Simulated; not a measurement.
# TiGe2N4 (MoSi2N4-type monolayer): the band gap by level of theory

All numbers come from a plane-wave code. (Calculated; non-magnetic; the phase may be known or hypothetical.)

A free-standing MoSi2N4-type monolayer of TiGe2N4, relaxed with r2SCAN. In-plane lattice: a = 3.047 Å, b = 3.047 Å, γ = 120.0°; thickness between the outer nuclei 7.05 Å. Around Ti lie 6 N at 2.07 Å and 6 Ti at 3.05 Å; around N lie 1 Ge at 1.86 Å and 3 Ti at 2.07 Å; around Ge lie 4 N at 1.85–1.86 Å; around N lie 3 Ge at 1.85 Å.

```xyz
7
Lattice="3.0469 0.0000 0.0000 -1.5234 2.6387 0.0000 0.0000 0.0000 38.8994" Properties=species:S:1:pos:R:3 pbc="T T F"
Ti    0.0000    0.0000   13.0000
N     0.0000    1.7591   14.0820
N     1.5234    0.8796   11.9180
Ge    0.0000    1.7591   15.9383
Ge    1.5234    0.8796   10.0617
N     1.5234    0.8796   16.5238
N     0.0000    1.7591    9.4762
```
The sheet repeats along a and b alone.

Relaxed lattice by functional, symmetry kept:
```
functional   k mesh  a (Å)  thickness (Å)
       PBE  12×12×1  3.070           7.14
    r2SCAN  12×12×1  3.047           7.05
```

Gaps on the r2SCAN cell, each the least over its mesh and the special points:

| level | k mesh | gap (eV) | kind | edges | least direct gap (eV) | rough cost |
| --- | --- | --- | --- | --- | --- | --- |
| PBE | 12×12×1 | 0.81 | indirect | Γ → M | 1.54 | 22 core-seconds |
| PBE+SOC | 12×12×1 | 0.79 | indirect | Γ → M | 1.53 | 2.7 core-minutes |
| r2SCAN | 12×12×1 | 1.12 | indirect | Γ → M | 1.94 | 40 core-seconds |
| HSE06 | 6×6×1 | 1.85 | indirect | Γ → M | 2.81 | 6 core-minutes |
| PBE0 | 6×6×1 | 2.55 | indirect | Γ → M | 3.52 | 6 core-minutes |

PBE, PBE+SOC: smearing of 0.02 eV; the others have fixed occupations.
Wave cutoffs: 420 eV, 500 eV (r2SCAN).
Costs come from shared machines and give only the order; PBE's includes the band path. The runs had 4 threads of Arm Neoverse V2 (shared host).

The HSE06 gap is indirect, 1.85 eV (Γ to M), below the direct gap of 2.81 eV at Γ. Spin-orbit coupling changes the PBE gap by -0.01 eV, to 0.79 eV.

r2SCAN covers 30 % of the step from PBE to HSE06, while HSE06 needs about 9 times r2SCAN's cost (on a coarser mesh). For gaps to 0.1 eV, spin-orbit coupling (up to 0.01 eV here) can be left out. Among these functionals the gap stays indirect.

Only the levels marked +SOC include spin-orbit coupling.

The meshes of the hybrids are coarse, so their gaps aren't converged to the digits shown.
